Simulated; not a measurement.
Two free-standing sheets computed with a plane-wave code: YN (honeycomb monolayer, relaxed with r2SCAN, a = 3.795 Å); ZrS2 (1T monolayer, relaxed with r2SCAN, a = 3.693 Å). These are one-electron levels of isolated sheets against the vacuum level; interface dipoles and quasiparticle corrections are left out. No magnetic order and no zero-point or thermal terms; whether a cell exists isn't addressed.

```tsv
level	YN valence top (eV)	YN conduction bottom (eV)	ZrS2 valence top (eV)	ZrS2 conduction bottom (eV)
PBE	-3.21	-2.41	-6.49	-5.23
r2SCAN	-3.33	-2.19	-6.82	-5.23
HSE06	-3.92	-2.10	-7.13	-5.06
HSE06+SOC	-3.85	-2.10	-7.08	-5.06
PBE0	-4.32	-1.77	-7.48	-4.72
```

Question: Work out the band offsets of the pair with HSE06+SOC.

Answer: Valence offset: -3.85 − (-7.08) = 3.23 eV, with YN on top. Conduction offset: |-2.10 − (-5.06)| = 2.96 eV, with ZrS2 lower.

Question: Which type of alignment is that, and where do carriers collect?

Answer: Type III: the conduction bottom of ZrS2 lies 1.21 eV below the valence top of YN, so charge would flow and shift the levels. All levels in the table give this type.

Question: What is the lattice mismatch?

Answer: (3.693 − 3.795)/3.795 = -2.7 %, so a stack forms a moiré pattern or strains both layers.

Question: Do the edges of ZrS2 straddle the water redox levels at pH 0, −4.44 and −5.67 eV?

Answer: The conduction bottom, -5.06 eV, lies 0.62 eV below H⁺/H₂, and the valence top, -7.08 eV, 1.41 eV below O₂/H₂O: no.

Only the levels marked +SOC include spin-orbit coupling.

Where an edge lies off the special points, it is a point of the mesh or the k point where a search put PBE's edge or least direct gap, reused for the other functionals, whose own edges may lie a little apart; PBE's own value is read along its path and can be a few hundredths of an eV high.

The meshes of the hybrids are coarse, so their gaps aren't converged to the digits shown.

Run times: 14 timed runs behind this (inputs of 2 to 3 atoms) needed 4.4 to 41 s of wall time each (median 20 s), on 2 threads of AMD EPYC 7R13 (Zen 3), plus one NVIDIA H100 GPU for 10 of the runs. For example: PBE band structure (2 runs), 4.4 to 5.5 s each on 2 threads; HSE06 single point (2 runs), 27 to 32 s each on one NVIDIA H100 GPU, with 2 threads. Each time covers all that its run computed. The hosts were shared, so the times are rough. The program was a development build.
